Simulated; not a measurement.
**PrS2 in the fluorite structure**

Computed with an electronic-structure code (plane waves, PAW, 420 eV cutoff): PBE+U (U_eff = 6 eV on Pr 4f), scalar-relativistic, collinear spin, Γ-centred 8×8×8 mesh, 0.05 eV Gaussian smearing. The datasets are the program's generated set soft_2.

```
Pr S
1.0
     0.00000    3.38672    3.38672
     3.38672    0.00000    3.38672
     3.38672    3.38672    0.00000
Pr S
1 2
Direct
  0.00000 0.00000 0.00000
  0.25000 0.25000 0.25000
  0.75000 0.75000 0.75000
```

This is a trial structure; measured cells of the compound in the Crystallography Open Database are in space groups P21/c, Fd-3m.

Magnetic state: ferromagnetic, site spin moments Pr 1.96; S -0.10 μB.

Task: Which orbitals carry the states at the Fermi level, and how many states are there?

Result: Within 0.1 eV of it: S 3p 88 % (shares among the projected shells). The density of states at the Fermi level is about 3.6 states/eV per cell, averaged over 0.3 eV.

Density of states (tetrahedra, averaged over 0.4 eV; states/eV per cell of 3 atoms; energy in eV from the Fermi level; projections on Löwdin-orthogonalised atomic orbitals, summed over sites):

| E | total | S 3p | Pr 4f up | Pr 4f down | Pr 5d up | Pr 5d down |
| --- | --- | --- | --- | --- | --- | --- |
| -3.65 | 1.4 | 0.3 | 0.9 | 0.0 | 0.0 | 0.0 |
| -3.25 | 4.9 | 0.9 | 3.7 | 0.0 | 0.1 | 0.1 |
| -2.85 | 4.5 | 3.1 | 0.2 | 0.0 | 0.5 | 0.5 |
| -2.45 | 4.7 | 3.5 | 0.1 | 0.0 | 0.4 | 0.4 |
| -2.05 | 3.4 | 2.6 | 0.1 | 0.0 | 0.2 | 0.2 |
| -1.65 | 1.6 | 1.3 | 0.0 | 0.0 | 0.1 | 0.1 |
| -1.25 | 2.6 | 2.2 | 0.0 | 0.0 | 0.1 | 0.1 |
| -0.85 | 3.0 | 2.5 | 0.0 | 0.0 | 0.2 | 0.1 |
| -0.45 | 4.4 | 3.7 | 0.1 | 0.0 | 0.3 | 0.2 |
| -0.05 | 3.5 | 3.1 | 0.1 | 0.1 | 0.1 | 0.1 |
| 0.35 | 1.1 | 1.0 | 0.1 | 0.0 | 0.0 | 0.0 |
| 0.75 | 0.0 | 0.0 | 0.0 | 0.0 | 0.0 | 0.0 |
| 1.15 | 0.0 | 0.0 | 0.0 | 0.0 | 0.0 | 0.0 |
| 1.55 | 0.0 | 0.0 | 0.0 | 0.0 | 0.0 | 0.0 |
| 1.95 | 0.0 | 0.0 | 0.0 | 0.0 | 0.0 | 0.0 |
| 2.35 | 0.0 | 0.0 | 0.0 | 0.0 | 0.0 | 0.0 |
| 2.75 | 1.7 | 0.0 | 1.6 | 0.0 | 0.1 | 0.0 |
| 3.15 | 7.6 | 0.2 | 6.1 | 0.0 | 1.0 | 0.1 |
| 3.55 | 7.5 | 0.3 | 2.8 | 0.2 | 1.9 | 1.8 |
| 3.95 | 12.9 | 0.3 | 1.6 | 8.1 | 1.3 | 1.2 |
| 4.35 | 5.3 | 0.1 | 0.0 | 3.9 | 0.0 | 1.1 |
| 4.75 | 3.8 | 0.1 | 0.0 | 2.2 | 0.9 | 0.2 |
| 5.15 | 6.1 | 0.4 | 0.0 | 2.6 | 0.9 | 1.3 |

Open d and f shells can converge to several self-consistent states; this is the one that the run reached. No spin–orbit coupling, a notable omission for heavy elements. The order of the orbitals lowers the symmetry, along an axis that is one of several equivalent ones. Site moments are of spin, integrated over atomic spheres. The moments were started parallel, and the real magnetic order may be another.

The state of the open shells isn't shown to be the lowest, and forces and pressures are less sure for it.

Cost: the run behind this (3 atoms in its input, 2 SCF iterations) needed 39 s on 2 threads of Arm Neoverse V2, with a peak memory of 1.1 GiB. The command was `dft run input.yaml --threads 2 --pin off --max-ram 2662MiB --backend cpu --events-out ev --progress --plain --runs-dir out`. The host was shared, so the time is rough. The program was a development build.
